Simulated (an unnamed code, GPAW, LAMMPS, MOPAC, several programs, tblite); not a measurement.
## What each method gives for KCl (honeycomb monolayer)

KCl (honeycomb monolayer), relaxed with r2SCAN in the unnamed code, was computed with several methods. In-plane lattice: a = 5.153 Å, b = 5.153 Å, γ = 120.0°; thickness between the outer nuclei 0.01 Å. K has 3 Cl at 2.98 Å; Cl has 3 K at 2.98 Å. Note: simulated data, non-magnetic, for a generated structure that need not be the stable one.

```
CELL_PARAMETERS angstrom
5.15340 0.00000 0.00000
-2.57670 4.46298 0.00000
0.00000 0.00000 24.60000
ATOMIC_POSITIONS crystal
K 0.33333 0.66667 0.33350
Cl 0.66667 0.33333 0.33317
```
The sheet repeats along a and b alone.

Gaps and times are for a single point on this cell. Times are rough, from shared hosts (Arm Neoverse V1), and each method has its own mesh and cell size. PM6 (MOPAC), PM7 (MOPAC), GFN1-xTB (tblite), GFN2-xTB (tblite) treat a cluster of cells at its zone centre, which samples few k points: where these miss a band edge, the gap comes out too large for that reason alone. Gaps from k meshes are read at a limited set of points (mesh, symmetry points, PBE's band edges), so each method's own least gap may be somewhat smaller. Force fields have no electrons; where one was fitted to this phase, its volume and modulus reflect the fit. xTB and the PM methods were fitted mostly to molecules, and can miss a solid's gap by electronvolts. Minimal bases can be far off for gaps. d marks a direct gap, i an indirect one (no mark: not told apart), a dash a value that wasn't computed or didn't pass its checks.

```json
{"method": "PM6 (MOPAC)", "kind": "semi-empirical", "gap (eV)": "10.49", "atoms computed": "8", "processor time": "–"}
{"method": "PM7 (MOPAC)", "kind": "semi-empirical", "gap (eV)": "12.28", "atoms computed": "8", "processor time": "–"}
{"method": "ffield.eim (LAMMPS)", "kind": "force field", "gap (eV)": "–", "atoms computed": "2", "processor time": "–"}
{"method": "GFN1-xTB (tblite)", "kind": "tight binding", "gap (eV)": "2.92", "atoms computed": "8", "processor time": "–"}
{"method": "GFN2-xTB (tblite)", "kind": "tight binding", "gap (eV)": "2.47", "atoms computed": "8", "processor time": "–"}
{"method": "light PBE (260 eV and a coarse mesh)", "kind": "light plane-wave", "gap (eV)": "4.77 i", "atoms computed": "2", "processor time": "2.6 s"}
{"method": "PBE", "kind": "semilocal", "gap (eV)": "4.77 i", "atoms computed": "2", "processor time": "8.3 s"}
{"method": "PBE/single zeta (GPAW)", "kind": "small basis", "gap (eV)": "3.91 i", "atoms computed": "2", "processor time": "–"}
{"method": "r2SCAN", "kind": "semilocal", "gap (eV)": "5.61 i", "atoms computed": "2", "processor time": "27 s"}
```

Against r2SCAN (5.61 eV) and with closed or daggered gaps left aside, the nearest gap at the points sampled is that of PBE (-0.84 eV) and the farthest that of PM7 (MOPAC) (+6.67 eV). r2SCAN is only a yardstick of convenience: semilocal gaps usually lie below measured ones, which GLLB-SC and hybrids aim to mend.

Runs without a result: GLLB-SC (GPAW) (single point).

Relaxed on its own, the cell leaves this structure with ffield.eim (LAMMPS), so no volume is listed.
